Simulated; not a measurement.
**VF2, rutile type: one geometry, two states**

Aim: solve VF2, rutile type (a borrowed structure type, volume estimated) from each of its saved states, at one geometry and mesh, and see which is lowest and how they differ.

Method: DFT, r2SCAN, with U_eff = 4.89 eV on V d, plane waves, PAW.

## 1. The system as given

It takes space group P4_2/mnm (No. 136, tetragonal). The conventional cell has a = 4.821 Å, b = 4.821 Å, c = 3.169 Å, α = 90.00°, β = 90.00°, γ = 90.00°. V (site symmetry mmm) has 6 F at 2.07 Å as nearest neighbours. F (site symmetry m2m) has 3 V at 2.07 Å as nearest neighbours.

Its coordinates follow in the input file.

The states: A, V1 up, V2 up (collinear spin); B, V1 up, V2 down (collinear spin). Each run reads its own saved solution as saved_state.

## 2. State A: the run

Contents of input.yaml:

```yaml
crystal:
  lattice:
    - [4.82126387, 0.0, 0.0]
    - [0.0, 4.82126387, 0.0]
    - [0.0, 0.0, 3.16926589]
  atoms:
    - { symbol: V, position: [0.0, 0.0, 0.0], spin: 3.0 }
    - { symbol: V, position: [0.5, 0.5, 0.5], spin: 3.0 }
    - { symbol: F, position: [0.304, 0.304, 0.0] }
    - { symbol: F, position: [0.696, 0.696, 0.0] }
    - { symbol: F, position: [0.804, 0.196, 0.5] }
    - { symbol: F, position: [0.196, 0.804, 0.5] }
kpoints:
  mp_grid: { grid: [5, 5, 7], shift: [0, 0, 0] }
  band_path:
    path:
      - [0.0, 0.0, 0.0]
      - [0.0, 0.5, 0.0]
      - [0.5, 0.5, 0.0]
      - [0.0, 0.0, 0.0]
      - [0.0, 0.0, 0.5]
      - [0.0, 0.5, 0.5]
      - [0.5, 0.5, 0.5]
      - [0.0, 0.0, 0.5]
      - [0.0, 0.5, 0.0]
      - [0.0, 0.5, 0.5]
      - [0.5, 0.5, 0.0]
    npoints: 6
magnetization:
  spin_polarized: true
scf:
  occupations: { method: fermi_dirac }
  lower_state_search: "off"
  max_iter: 200
hamiltonian:
  pseudopotentials: { kind: paw }
  xc: r2scan
  hubbard:
    projectors: all-electron-ortho-atomic
    sites: [{ species: V, l: d, u_eff: 4.89 }]
basis:
  ecutwfc: 500
  fft_grid_basis: typed
output:
  forces: true
  stress: true
  eigenvalues: true
  bader: true
  populations: true
  elf: true
  write_potential: true
  volumetric_format: npy
  dos:
    e_range: [-12, 8]
    de: 0.05
    projected: { site_lists: { F: [F], V: [V] } }
checkpoint:
  read: saved_state
```

What it wrote (excerpt; [...] marks lines left out):

```text
Warning: RAYON_NUM_THREADS=1 ignored (pool sized by the plan → 1); use --threads N
V: projections on atomic orbitals take those of the free atom [Ne] 3s2 3p6 3d3 4s2, of charge +0.00 (hamiltonian.pseudopotentials.projection_atoms); the dataset's partial waves leave at most 5.8e-7 of an orbital's norm unspanned inside its sphere
F: projections on atomic orbitals take those of the free atom [He] 2s2 2p5, of charge +0.00 (hamiltonian.pseudopotentials.projection_atoms); the dataset's partial waves leave at most 1.6e-8 of an orbital's norm unspanned inside its sphere
[...]
Pseudopotentials: kind: paw
Pseudopotential: V, paw, valence charge 13, recommended cutoff 500 eV (meta_gga), V.paw
Pseudopotential: F, paw, valence charge 7, recommended cutoff 500 eV (meta_gga), F.paw
Functional definition: r2SCAN
[...]
Crystal: 6 atoms, lattice volume = 73.668 Å³
Basis set: ecut = 500 eV, 1899 PW (Γ), exchange–correlation on 144×144×96 points (64 copies of the dense FFT grid, shifted against one another)
Bands: 36, of which v1, the nominal top of the filled ones, is band 27 counted from 1 (26 counted from 0)
Symmetry: 16 space group operations
Space group: P42/mnm (ITA 136), of the structure as read, at distance tolerance 4.2e-5 Å
Magnetic group: BNS 136.495 (UNI 1155), of the structure as read, at distance tolerance 4.2e-5 Å
k-points: 24 of 175
[...]
Starting moments: Σ|m| = 6 μB on 2 of 6 sites; this step starts from the density that it was given
[...]
Free energy (F): -9077.596301 eV
[...]
E sigma→0 (E₀):  -9077.596301 eV
Fermi energy:    8.917860 eV
[...]
--- Forces (eV/Å), atoms counted from 1 ---
  atom   1  V      0.00000000    -0.00000000     0.00000000
  atom   2  V      0.00000000     0.00000000     0.00000000
  atom   3  F     -0.08772489    -0.08772489     0.00000000
  atom   4  F      0.08772489     0.08772489     0.00000000
  atom   5  F     -0.08772489     0.08772489     0.00000000
  atom   6  F      0.08772489    -0.08772489     0.00000000
[...]
--- Stress (GPa, compression-positive) ---
        5.380739       0.000000       0.000000
        0.000000       5.380739       0.000000
        0.000000       0.000000      10.099310
  P = ⅓ Tr σ = 6.9536 GPa (69.536 kbar)
--- Band table (eV; the first three rows and the last of 48) ---
[...]
Occupation matrices written to <dir>
--- Löwdin populations: 6 sites ---
  site symbol       q [e]    m [muB]
     0      V     11.6996     2.9569
     1      V     11.6996     2.9569
     2      F      7.6151     0.0159
     3      F      7.6151     0.0159
     4      F      7.6151     0.0159
     5      F      7.6151     0.0159
  spilling = 0.002601 (of n_electrons = 54.000000)
--- Bader charges: 6 sites ---
  site symbol  charge [e]  shift [e]    m [muB]
     0      V      1.6750     0.0023     2.7775
     1      V      1.6750     0.0023     2.7775
     2      F     -0.8375     0.0011     0.1113
     3      F     -0.8375     0.0011     0.1113
     4      F     -0.8375     0.0011     0.1113
     5      F     -0.8375     0.0011     0.1113
  estimated error of the sums over rays = 1.7e-4 e
```

Run time: 79 s. Hardware: 1 thread of an Arm CPU, shared host; peak memory 0.66 GiB.

## 3. State A: levels and charges

Counts of states in windows (eV from the Fermi level; tetrahedra), total and projected:

```
 from    to  total    up  down   F p   V d
-10.0  -9.0   0.58  0.58  0.00  0.46  0.09
 -9.0  -8.0   5.42  3.05  2.37  4.68  0.51
 -8.0  -7.0  10.48  5.08  5.38  9.66  0.64
 -7.0  -6.0   7.40  3.27  4.14  7.15  0.22
 -6.0  -5.0   0.12  0.01  0.11  0.12  0.00
 -5.0  -4.0   0.00  0.00  0.00  0.00  0.00
 -4.0  -3.0   2.01  2.01  0.00  0.17  1.82
 -3.0  -2.0   3.96  3.96  0.00  0.57  3.37
 -2.0  -1.0   0.02  0.02  0.00  0.01  0.02
 -1.0   0.0   0.00  0.00  0.00  0.00  0.00
  0.0   1.0   0.00  0.00  0.00  0.00  0.00
  1.0   2.0   0.00  0.00  0.00  0.00  0.00
  2.0   3.0   0.11  0.11  0.01  0.00  0.01
  3.0   4.0   0.61  0.47  0.14  0.02  0.17
```

On the mesh the valence top lies at -1.85 eV and the conduction bottom at 1.70 eV on this scale.

By element, from the tables in the log (a charge is positive for electrons lost): Löwdin charges also hold the electrons that the projection spills.

```
element  atoms  Bader charge (e)  Bader volume (Å³)  Löwdin charge (e)  Bader moment, size (μB)
      V      2             +1.68               10.2              +1.30                     2.78
      F      4             -0.84               13.3              -0.62                     0.11
```

The Löwdin projection spills 0.3 % of the electrons and depends on the orbitals chosen; where it disagrees with Bader's partition, neither is an observable.

Eigenvalues of the corrected shells' occupation matrices:

```
atom  shell  spin               eigenvalues
  V1      d    up  0.09 0.09 1.00 1.00 1.00
  V1      d  down  0.02 0.02 0.03 0.08 0.08
  V2      d    up  0.09 0.09 1.00 1.00 1.00
  V2      d  down  0.02 0.02 0.03 0.08 0.08
```

The main site moments: V1 up, V2 up.

## 4. State B: the run

input.yaml, as its differences from that of step 2:

```diff
@@ -7,3 +7,3 @@
     - { symbol: V, position: [0.0, 0.0, 0.0], spin: 3.0 }
-    - { symbol: V, position: [0.5, 0.5, 0.5], spin: 3.0 }
+    - { symbol: V, position: [0.5, 0.5, 0.5], spin: -3.0 }
     - { symbol: F, position: [0.304, 0.304, 0.0] }
@@ -14,16 +14,2 @@
   mp_grid: { grid: [5, 5, 7], shift: [0, 0, 0] }
-  band_path:
-    path:
-      - [0.0, 0.0, 0.0]
-      - [0.0, 0.5, 0.0]
-      - [0.5, 0.5, 0.0]
-      - [0.0, 0.0, 0.0]
-      - [0.0, 0.0, 0.5]
-      - [0.0, 0.5, 0.5]
-      - [0.5, 0.5, 0.5]
-      - [0.0, 0.0, 0.5]
-      - [0.0, 0.5, 0.0]
-      - [0.0, 0.5, 0.5]
-      - [0.5, 0.5, 0.0]
-    npoints: 6
 magnetization:
```

What it wrote (excerpt; [...] marks lines left out):

```text
Warning: RAYON_NUM_THREADS=1 ignored (pool sized by the plan → 1); use --threads N
V: projections on atomic orbitals take those of the free atom [Ne] 3s2 3p6 3d3 4s2, of charge +0.00 (hamiltonian.pseudopotentials.projection_atoms); the dataset's partial waves leave at most 5.8e-7 of an orbital's norm unspanned inside its sphere
F: projections on atomic orbitals take those of the free atom [He] 2s2 2p5, of charge +0.00 (hamiltonian.pseudopotentials.projection_atoms); the dataset's partial waves leave at most 1.6e-8 of an orbital's norm unspanned inside its sphere
[...]
[... 4 set-up lines as earlier in the session ...]
[...]
Crystal: 6 atoms, lattice volume = 73.668 Å³
[...]
--- Stress (GPa, compression-positive) ---
        5.358907       0.000079       0.000000
        0.000079       5.358907       0.000000
        0.000000       0.000000      10.088781
  P = ⅓ Tr σ = 6.9355 GPa (69.355 kbar)
--- Band table (eV; the first three rows and the last of 72) ---
[...]
Occupation matrices written to <dir>
--- Löwdin populations: 6 sites ---
  site symbol       q [e]    m [muB]
     0      V     11.6995     2.9497
     1      V     11.6995    -2.9497
     2      F      7.6152    -0.0058
     3      F      7.6152    -0.0058
     4      F      7.6152     0.0058
     5      F      7.6152     0.0058
  spilling = 0.002599 (of n_electrons = 54.000000)
--- Bader charges: 6 sites ---
  site symbol  charge [e]  shift [e]    m [muB]
     0      V      1.6750     0.0023     2.7700
     1      V      1.6750     0.0023    -2.7700
     2      F     -0.8375     0.0011    -0.0357
     3      F     -0.8375     0.0011    -0.0357
     4      F     -0.8375     0.0011     0.0357
     5      F     -0.8375     0.0011     0.0357
  estimated error of the sums over rays = 1.7e-4 e
```

Run time: 82 s. Hardware: 1 thread of an Arm CPU, shared host; peak memory 0.68 GiB.

## 5. State B: levels and charges

States per cell by energy window, from dos.tsv and pdos.tsv (tetrahedra; eV from the Fermi level):

```
 from    to  total    up  down   F p   V d
-10.0  -9.0   0.61  0.30  0.30  0.48  0.09
 -9.0  -8.0   5.92  2.96  2.96  5.13  0.55
 -8.0  -7.0   9.77  4.89  4.89  8.99  0.62
 -7.0  -6.0   7.57  3.79  3.79  7.29  0.23
 -6.0  -5.0   0.12  0.06  0.06  0.12  0.00
 -5.0  -4.0   0.00  0.00  0.00  0.00  0.00
 -4.0  -3.0   0.92  0.46  0.46  0.12  0.79
 -3.0  -2.0   5.08  2.54  2.54  0.67  4.38
 -2.0  -1.0   0.00  0.00  0.00  0.00  0.00
 -1.0   0.0   0.00  0.00  0.00  0.00  0.00
  0.0   1.0   0.00  0.00  0.00  0.00  0.00
  1.0   2.0   0.00  0.00  0.00  0.00  0.00
  2.0   3.0   0.10  0.05  0.05  0.00  0.00
  3.0   4.0   0.55  0.28  0.28  0.02  0.11
  4.0   5.0   4.37  2.18  2.18  0.20  3.50
  5.0   6.0   5.71  2.86  2.86  0.22  4.72
```

On the mesh the valence top lies at -2.49 eV and the conduction bottom at 2.10 eV on this scale.

By element, from the tables in the log (a charge is positive for electrons lost): Löwdin charges also hold the electrons that the projection spills.

```
element  atoms  Bader charge (e)  Bader volume (Å³)  Löwdin charge (e)  Bader moment, size (μB)
      V      2             +1.68               10.2              +1.30                     2.77
      F      4             -0.84               13.3              -0.62                     0.04
```

The Löwdin projection spills 0.3 % of the electrons and depends on the orbitals chosen; where it disagrees with Bader's partition, neither is an observable.

Eigenvalues of the corrected shells' occupation matrices:

```
atom  shell  spin               eigenvalues
  V1      d    up  0.09 0.09 1.00 1.00 1.00
  V1      d  down  0.02 0.03 0.03 0.08 0.08
  V2      d    up  0.02 0.03 0.03 0.08 0.08
  V2      d  down  0.09 0.09 1.00 1.00 1.00
```

The main site moments: V1 up, V2 down.

## 6. The states side by side

```
state  free energy (meV/atom)  largest site moment (μB)  size of the net moment (μB/cell)  gap (eV)  pressure (GPa)  largest force (eV/Å)  SCF cycles
    A                     0.0                      2.30                              6.00      3.54             7.0                  0.12           8
    B                     1.2                      2.29                              0.00      4.60             6.9                  0.12           7
```

State A lies lowest, 1.2 meV per atom under state B. Gaps that take in a band path and gaps read on the mesh alone aren't sampled alike. Every run converged, so convergence alone does not show that a state is the lowest.
